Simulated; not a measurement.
These are results of DFT PBE, scalar-relativistic, plane waves, PAW, not measurements. Settings: cutoff 420 eV, Γ-centred meshes spaced at most about 0.3 Å⁻¹, and about 0.25 Å⁻¹ or finer for metals (2π included), Gaussian smearing. Collinear spin in cells that started with moments and kept them past the coarse steps, no spin elsewhere.

Temperature and zero-point effects are left out.

Compare these two cells of Sc₂Al, each relaxed at this level.

A. (site moments Sc 0.3 (×4) μB) Space group P-62m (No. 189), hexagonal, a = 5.650 Å, c = 4.756 Å. Sc on a site of symmetry -62m is surrounded by 6 Sc at 3.18 Å and 6 Al at 3.26 Å; Sc on a site of symmetry m2m has 4 Al at 2.97 Å, 6 Sc at 3.08–3.18 Å and 2 Sc at 3.66 Å; around Al lie 6 Sc at 2.97 Å, 3 Sc at 3.26 Å and 3 Al at 3.26 Å.

B. (no spin) Space group I4/mmm (No. 139), tetragonal, a = 3.168 Å, c = 12.741 Å. Sc has 4 Al at 2.98 Å and 8 Sc at 3.17–3.31 Å; Al is surrounded by 8 Sc at 2.98 Å and 4 Al at 3.17 Å.

**Question.** Which would you expect to be lower, and how large is the difference?

**Answer.** B is lower, by 131 meV/atom. A has Sc and Al ordered on hcp sites, space group P-62m (No. 189), 21.9 Å³/atom and no gap on its mesh; B has Sc and Al ordered on fcc sites, space group I4/mmm (No. 139), 21.3 Å³/atom and no gap. Counting all near atoms (those within 1.25 times the shortest distance at each site; a plus sign parts nearer from farther groups; a slash parts the counts of unlike sites), A has Sc 10+2/12, Al 12 and B has Sc 12, Al 12. Their magnetic states differ too. Both come from invented guesses.

Another magnetic order may lie lower. Cells relaxed within their symmetry can be saddle points.

Run times: of two of the runs behind this (PBE cell relaxation; inputs of 3 to 6 atoms), the shorter took 2.5 min of wall time and the longer 4.9 min, on one thread of Intel Xeon Platinum 8488C (Sapphire Rapids). Launch command: `dft run input.yaml --threads 1 --pin off --max-ram 2560MiB --backend cpu --events-out ev --progress --plain --runs-dir out`. The hosts were shared, so the times are rough. The program was a development build.
